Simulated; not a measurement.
**ZrTiO4: stable or not**

The structure comes from a generated guess, relaxed at this level; another structure or a mixture of phases may lie lower.

The calculation used DFT PBE, scalar-relativistic, plane waves, PAW. Cutoff 420 eV, Γ-centred 10×10×10 mesh (6-atom cell), Gaussian smearing of 0.02 eV, no spin polarisation.

Space group I-4m2 (No. 119). a = 3.917 Å, b = 3.917 Å, c = 10.252 Å, α = 90.00°, β = 90.00°, γ = 90.00°
```
atom  site  symmetry       x       y       z
  Zr    2c      -4m2  0.0000  0.5000  0.2500
  Ti    2a      -4m2  0.0000  0.0000  0.0000
   O    4e      2mm. 0.0000  0.0000  0.1935
   O    4f      2mm. 0.0000  0.5000  0.4633
```

Formation energies are uncorrected and refer to the elements' standard structures at the same level (O₂ as a molecule).

**Question.** These tests were run: energy against the elements; phonons at Γ. What do they show?

**Answer.**

| test | result |
| --- | --- |
| energy against the elements | −3.202 eV/atom |
| phonons at Γ | imaginary modes down to 179i cm⁻¹ |

It fails one test: phonons at Γ. So it isn't even a local minimum.

The run for the phonons used a 10×10×10 k mesh.

Wall-clock times, where recorded: PBE single point (6 atoms), 1.7 s; PBE cell relaxation (6 atoms), 15 s; PBE phonon run, 9.5 min. They ran on 4 threads of Arm Neoverse V2. The times give a sense of scale, and aren't a controlled comparison. The hosts were shared, and the program was a development build.
